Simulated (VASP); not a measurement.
Runs of VASP 6.6.1 on Nb. The cell holds a slab with vacuum, 9 atoms: a = 3.310 Å, b = 2.867 Å, c = 33.724 Å, α = 90.00°, β = 90.00°, γ = 54.74°. The cell was built by a generator and needn't be a form met in nature.

| task | level | potentials or basis | cell | gap on the mesh (eV) | largest force (eV/Å) |
| --- | --- | --- | --- | --- | --- |
| relaxation of the atoms | PBE | VASP PAW PBE potentials, release 64 (Nb_sv) | atoms relaxed | none | 0.02 |
| work function | LDA | VASP PAW LDA potentials, release 64 (Nb_sv) | as given | none | (a) |
| work function | PBEsol | VASP PAW PBE potentials, release 64 (Nb_sv) | as given | none | 0.30 |
| work function | PBE | VASP PAW PBE potentials, release 64 (Nb_sv) | as given | none | 0.02 |

Alike in all rows: no spin polarisation; k mesh 12 × 12 × 1; cutoff (eV) 520; smearing methfessel-paxton 0.1 eV.

Fill in the values left out.

(a) 0.49.

Caveats: the PAW data sets were made with another functional, which shifts forces and pressure a little (some runs).

A k mesh can miss the band edges, and the runs leave out spin-orbit coupling on Nb.

A gap of «none» marks a metal or a gap under the smearing width.

Run times: 4 timed runs behind this took 5.2 to 30 min of wall time each, on 8 MPI ranks of AMD EPYC 9R45 (Zen 5). Among them: PBE relaxation, 30 min. Launch command: `mpirun -np 8 vasp_std > vasp.out`. The hosts were shared, so the times are rough.
